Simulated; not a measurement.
These are results of DFT PBE, scalar-relativistic, plane waves, PAW, not measurements. All cells share a 420 eV cutoff and Γ-centred k meshes spaced at most about 0.3 Å⁻¹ (about 0.25 or finer for metals, 2π included). Spin is collinear in cells that carry moments; the others ran without spin or lost their moments.

These are static total energies at zero pressure.

Question: Which of these relaxed structures of HfNbF3 is the lowest in energy?
1.
(no moments)
```cif
data_structure
_symmetry_space_group_name_H-M 'Amm2'
_symmetry_Int_Tables_number 38
_cell_length_a 2.9520
_cell_length_b 7.5416
_cell_length_c 6.6772
_cell_angle_alpha 90.000
_cell_angle_beta 90.000
_cell_angle_gamma 90.000
_cell_volume 148.65
loop_
_atom_site_label
_atom_site_type_symbol
_atom_site_symmetry_multiplicity
_atom_site_Wyckoff_symbol
_atom_site_fract_x
_atom_site_fract_y
_atom_site_fract_z
_atom_site_occupancy
Hf1 Hf 2 b 0.50000 0.00000 0.27459 1
Nb1 Nb 2 a 0.00000 0.00000 0.91604 1
F1 F 4 e 0.50000 0.28764 0.33811 1
F2 F 2 a 0.00000 0.00000 0.52616 1
```

2.
(parallel moments up to 2.7 μB)
```cif
data_structure
_symmetry_space_group_name_H-M 'P6/mmm'
_symmetry_Int_Tables_number 191
_cell_length_a 4.3901
_cell_length_b 4.3901
_cell_length_c 6.0798
_cell_angle_alpha 90.000
_cell_angle_beta 90.000
_cell_angle_gamma 120.000
_cell_volume 101.48
loop_
_atom_site_label
_atom_site_type_symbol
_atom_site_symmetry_multiplicity
_atom_site_Wyckoff_symbol
_atom_site_fract_x
_atom_site_fract_y
_atom_site_fract_z
_atom_site_occupancy
Hf1 Hf 1 b 0.00000 0.00000 0.50000 1
Nb1 Nb 1 a 0.00000 0.00000 0.00000 1
F1 F 3 g 0.50000 0.00000 0.50000 1
```

3.
(parallel moments up to 3.0 μB)
```cif
data_structure
_symmetry_space_group_name_H-M 'Pm-3m'
_symmetry_Int_Tables_number 221
_cell_length_a 4.3367
_cell_length_b 4.3367
_cell_length_c 4.3367
_cell_angle_alpha 90.000
_cell_angle_beta 90.000
_cell_angle_gamma 90.000
_cell_volume 81.56
loop_
_atom_site_label
_atom_site_type_symbol
_atom_site_symmetry_multiplicity
_atom_site_Wyckoff_symbol
_atom_site_fract_x
_atom_site_fract_y
_atom_site_fract_z
_atom_site_occupancy
Hf1 Hf 1 a 0.00000 0.00000 0.00000 1
Nb1 Nb 1 b 0.50000 0.50000 0.50000 1
F1 F 3 d 0.50000 0.00000 0.00000 1
```

Answer: 1. The next of these, cell 3, lies 0.82 eV/atom higher. Forms: cell 1 Amm2; cell 3 cubic perovskite type, Pm-3m; cell 2 P6/mmm. Counting F atoms around Hf and Nb (those within 1.25 times the shortest such distance or 1.15 times the sum of covalent radii, 1.27 where that leaves under three; a plus sign parts nearer from farther groups; the shortest distance is added where it exceeds 1.18 times the sum of covalent radii): cell 1 has Hf 4, Nb 4+1; cell 3 has Hf 6, Nb 12 from 3.1 Å; cell 2 has Hf 6, Nb 12 from 3.7 Å. All come from invented guesses.

These runs have no spin–orbit coupling, which can matter for Hf. The magnetic state reached may not be the lowest. Cells relaxed within their symmetry can be saddle points. Some structure types and database cells were kept out of the candidates from the start, so a known form may be missing.
